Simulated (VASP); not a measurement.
Input of a VASP 6.6.1 run:

The input POSCAR:

```
ZrB
1.0
    3.2696820000     -0.0418520000     -0.0089870000
   -0.0424660000      3.3609480000     -0.0430570000
   -0.0080000000     -0.0377760000      2.9718770000
Zr B
1 1
Cartesian
   -0.0223771611      1.6750712712      0.4035097646
    1.6286932646     -0.0499556064      2.2792956648
```

File INCAR.step1:

```
PREC     = Accurate       # precision mode
ENCUT    = 520            # plane-wave cutoff, eV
EDIFF    = 1E-5           # SCF threshold, eV
ISMEAR   = 0              # smearing method
SIGMA    = 0.1            # smearing width, eV
LREAL    = False          # projectors in reciprocal space
LASPH    = True           # aspherical terms in the spheres
NELM     = 80             # most SCF steps
ALGO     = Normal         # electronic algorithm
ISIF     = 2              # what is computed and relaxed
LWAVE    = True           # write WAVECAR
NBANDS   = 14             # bands
GGA      = PE             # functional
```

INCAR.step2

```
PREC     = Accurate       # precision mode
ENCUT    = 520            # plane-wave cutoff, eV
EDIFF    = 1E-6           # SCF threshold, eV
ISMEAR   = 0              # smearing method
SIGMA    = 0.1            # smearing width, eV
LREAL    = False          # projectors in reciprocal space
LASPH    = True           # aspherical terms in the spheres
NELM     = 80             # most SCF steps
ALGO     = Normal         # electronic algorithm
ISIF     = 2              # what is computed and relaxed
LWAVE    = False          # write WAVECAR
LCHARG   = True           # write CHGCAR
GGA      = PE             # functional
LHFCALC  = True           # exact exchange
HFSCREEN = 0.2            # screening, 1/A
PRECFOCK = Fast         
LELF     = True           # ELF
LVHAR    = True         
NBANDS   = 14             # bands
ISTART   = 1
```

KPOINTS

```
Automatic mesh
0
Gamma
  4 4 5
```

Potentials or basis: VASP PAW PBE potentials, release 64 (Zr_sv, B).

Run with:

```bash
$ cat potpaw_PBE.64/Zr_sv/POTCAR potpaw_PBE.64/B/POTCAR > POTCAR
$ cp INCAR.step1 INCAR
$ mpirun -np 1 vasp_std > vasp.out
$ cp INCAR.step2 INCAR
$ mpirun -np 1 vasp_std > vasp.out
```

Problem. What does it give for the band gap on the k mesh?

Solution. None (metal or under the smearing width).

Problem. Estimate the pressure.

Solution. -17.6 GPa.

Problem. What does it give for the largest force?

Solution. 0.237 eV/Å.

Forces in eV/Å, atoms in the order of the input:
```
Zr  -0.071 -0.078 -0.213
B    0.071  0.078  0.213
```

Caveat: the k mesh is coarse (spacing up to 0.48 Å⁻¹), so the values aren't converged, least of all with exact exchange; the PAW data sets were made with another functional, which shifts forces and pressure a little.

Timing: the HSE06 single point behind this (2 atoms in its input) took 13 min on one MPI rank of AMD EPYC 7R43 (Zen 3). The host was shared with other jobs.
